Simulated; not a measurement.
Level of theory: DFT PBE, scalar-relativistic, plane waves, PAW. Settings: cutoff 420 eV, Γ-centred meshes spaced at most about 0.3 Å⁻¹, and about 0.25 Å⁻¹ or finer for metals (2π included), Gaussian smearing. No spin polarisation.

Temperature and zero-point effects are left out.

Two forms of Ge₄BC₃ were relaxed alike.

1.

```cif
data_structure
_symmetry_space_group_name_H-M 'P-43m'
_symmetry_Int_Tables_number 215
_cell_length_a 4.6739
_cell_length_b 4.6739
_cell_length_c 4.6739
_cell_angle_alpha 90.000
_cell_angle_beta 90.000
_cell_angle_gamma 90.000
_cell_volume 102.11
loop_
_atom_site_label
_atom_site_type_symbol
_atom_site_symmetry_multiplicity
_atom_site_Wyckoff_symbol
_atom_site_fract_x
_atom_site_fract_y
_atom_site_fract_z
_atom_site_occupancy
Ge1 Ge 4 e 0.74840 0.74840 0.25160 1
B1 B 1 a 0.00000 0.00000 0.00000 1
C1 C 3 c 0.50000 0.50000 0.00000 1
```

2.

```cif
data_structure
_symmetry_space_group_name_H-M 'P3m1'
_symmetry_Int_Tables_number 156
_cell_length_a 3.2679
_cell_length_b 3.2679
_cell_length_c 10.9774
_cell_angle_alpha 90.000
_cell_angle_beta 90.000
_cell_angle_gamma 120.000
_cell_volume 101.52
loop_
_atom_site_label
_atom_site_type_symbol
_atom_site_symmetry_multiplicity
_atom_site_Wyckoff_symbol
_atom_site_fract_x
_atom_site_fract_y
_atom_site_fract_z
_atom_site_occupancy
Ge1 Ge 1 a 0.00000 0.00000 0.50509 1
Ge2 Ge 1 c 0.66667 0.33333 0.74800 1
Ge3 Ge 1 a 0.00000 0.00000 0.99348 1
Ge4 Ge 1 b 0.33333 0.66667 0.26246 1
B1 B 1 a 0.00000 0.00000 0.18175 1
C1 C 1 a 0.00000 0.00000 0.68615 1
C2 C 1 c 0.66667 0.33333 0.92925 1
C3 C 1 b 0.33333 0.66667 0.44382 1
```

Question: Which form is favoured at zero pressure, and by what margin per atom?

Answer: Cell 2 is lower, by 38 meV/atom. Cell 1 has space group P-43m (No. 215), 12.8 Å³/atom and no gap on its mesh; cell 2 has space group P3m1 (No. 156), 12.7 Å³/atom and no gap. The shortest distance is 2.02 Å (Ge–C) in cell 1 and 1.99 Å (Ge–C) in cell 2. Even the lower one lies +0.48 eV/atom against the reference forms of the elements (uncorrected), so neither is stable at this level. In cell 1, Ge is surrounded by 3 C at 2.02 Å and 1 B at 2.04 Å; B has 4 Ge at 2.04 Å; C is surrounded by 4 Ge at 2.02 Å. In cell 2, Ge on its first site is surrounded by 4 C at 1.99–2.00 Å; B is surrounded by 4 Ge at 2.07–2.08 Å; C on its first site is surrounded by 4 Ge at 1.99–2.01 Å; 5 more sites not described. Both come from invented guesses. The lowest form computed isn't among them: it has space group P6/mmm (No. 191), 14.3 Å³/atom and lies 67 meV/atom below the best shown.

In P-43m, P3m1 an odd number of electrons in the primitive cell allows no gap without spin; a larger cell or a magnetic state could open one. Cells relaxed within their symmetry can be saddle points. Some types were kept out of the candidates beforehand, so the set may lack a known form.
